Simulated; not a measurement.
Property card of a HfS2 sheet

It was reached by relaxing an invented guess, and it needn't be the stable form of this composition.

Method: DFT PBE, scalar-relativistic, plane waves, PAW. Cutoff 420 eV; k points 12×12×1 on the computed 3-atom cell (Γ-centred); Gaussian smearing, width 0.02 eV; no spin polarisation.

This is a two-dimensional sheet: the third axis spans vacuum and isn't periodic.

```cif
data_structure
_symmetry_space_group_name_H-M 'P 1'
_symmetry_Int_Tables_number 1
_cell_length_a 3.6518
_cell_length_b 3.6518
_cell_length_c 29.8738
_cell_angle_alpha 90.000
_cell_angle_beta 90.000
_cell_angle_gamma 120.000
_cell_volume 345.00
loop_
_atom_site_label
_atom_site_type_symbol
_atom_site_fract_x
_atom_site_fract_y
_atom_site_fract_z
_atom_site_occupancy
Hf1 Hf 0.00000 0.00000 0.30127 1
S1 S 0.66667 0.33333 0.25284 1
S2 S 0.33333 0.66667 0.34969 1
```

The zero of energy is the elements' standard structures at the same level; no fitted shifts are applied.

```json
{"Layer group": "p-3m1 (No. 72)", "In-plane cell": "a = 3.652 Å, b = 3.652 Å, γ = 120.0°", "Area per atom": "3.85 Å²", "Thickness between the outermost nuclei": "2.89 Å", "Energy over the elements": "−1.575 eV/atom", "Band gap over mesh and path": "1.31 eV", "Löwdin character of the top 1 eV of the valence band": "S 3p 91 %", "Löwdin character of the lowest 1 eV of the conduction band": "Hf 5d 75 %, S 3p 18 %", "Bader charges (e)": "Hf1 2.15, S2 -1.07, S3 -1.07"}
```

Levels along Γ–M–K–Γ, in eV from a zero inside the gap, sorted by energy at each point. Points in fractions of the primitive reciprocal vectors: Γ (0.000 0.000 0.000), M (0.500 0.000 0.000), K (0.333 0.333 0.000).
| point | k (1/Å, with 2π) | band 16 | band 17 | band 18 | band 19 | band 20 | band 21 | band 22 |
| --- | --- | --- | --- | --- | --- | --- | --- | --- |
| Γ | 0.000 | -3.25 | -1.48 | -0.65 | -0.65 | 1.42 | 1.42 | 2.16 |
| - | 0.497 | -3.00 | -2.99 | -1.53 | -1.15 | 1.04 | 2.67 | 3.03 |
| M | 0.993 | -3.03 | -2.88 | -1.90 | -1.70 | 0.65 | 3.43 | 3.48 |
| - | 1.280 | -3.01 | -2.84 | -2.50 | -1.98 | 1.47 | 3.18 | 3.27 |
| K | 1.567 | -4.02 | -2.46 | -2.46 | -2.39 | 2.13 | 2.97 | 2.97 |
| - | 2.140 | -3.31 | -2.74 | -2.18 | -1.19 | 1.77 | 2.02 | 3.44 |
| Γ | 2.714 | -3.25 | -1.48 | -0.65 | -0.65 | 1.42 | 1.42 | 2.16 |

The last run used a 12×12×1 mesh for its 3-atom cell and Gaussian smearing of 0.02 eV. These runs have no spin–orbit coupling, which can matter for Hf. Kohn–Sham gaps at this level usually fall short of measured ones. The reference form of S is held partly by dispersion forces, which this level lacks.

Time and hardware: one of the runs behind this, the PBE single point (3 atoms in its input), took 56 s (wall time) on one thread of Arm Neoverse V2, with a peak memory of 0.57 GiB. Launch command: `dft run input.yaml --threads 1 --pin off --max-ram 3072MiB --backend cpu --events-out ev --progress --plain --runs-dir out`. The host was shared with other jobs. The program was a development build.
